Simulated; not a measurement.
Below is a relaxed structure of Cd₃HgO₄. The cell was found from a structure generator's guess, not taken from experiment.

The calculation used DFT PBE, scalar-relativistic, plane waves, PAW. Cutoff 420 eV, Γ-centred mesh, Gaussian smearing, no spin polarisation.

```
Cd Hg O
1.0
     4.80896    0.00000    0.00000
     0.00000    4.80896    0.00000
     0.00000    0.00000    4.80896
Cd Hg O
3 1 4
Cartesian
  2.4045 0.0000 2.4045
  2.4045 2.4045 0.0000
  0.0000 2.4045 2.4045
  0.0000 0.0000 0.0000
  0.0000 2.4045 0.0000
  2.4045 2.4045 2.4045
  0.0000 0.0000 2.4045
  2.4045 0.0000 0.0000
```

Energies over the elements count from the elements' standard structures at the same level (O₂ as a molecule), with no fitted energy shifts. The references include crystalline Hg.

Problem. What space group does it have?

Solution. Pm-3m (No. 221), with Cd and Hg ordered on rock salt sites. Conventional cell: a = 4.809 Å. Cd is surrounded by 6 O at 2.40 Å; Hg has 6 O at 2.40 Å; around O on a site of symmetry 4/mmm lie 2 Hg at 2.40 Å and 4 Cd at 2.40 Å; O on a site of symmetry m-3m is surrounded by 6 Cd at 2.40 Å.

Problem. What is its formation energy per atom?

Solution. −0.78 eV/atom. It lies below the elements, which doesn't yet make it stable against other compounds or structures.

Problem. Is it a metal?

Solution. Yes, bands cross the Fermi level on the 8×8×8 mesh.

The last run used an 8×8×8 mesh for its 8-atom cell and Gaussian smearing of 0.10 eV. These runs have no spin–orbit coupling, which can matter for Hg. A structure relaxed within its symmetry needn't be a true minimum.

Wall times with 8 atoms in the input, where recorded: PBE single point, 2.2 s; PBE cell relaxation (2 runs), 17 to 22 s each. They ran on one thread of Intel Xeon 6975P-C (Granite Rapids). Launch command: `dft run input.yaml --threads 1 --pin off --max-ram 2560MiB --backend cpu --events-out ev --progress --plain --runs-dir out`. Each time covers all that its run computed. The hosts were shared, and the program was a development build.
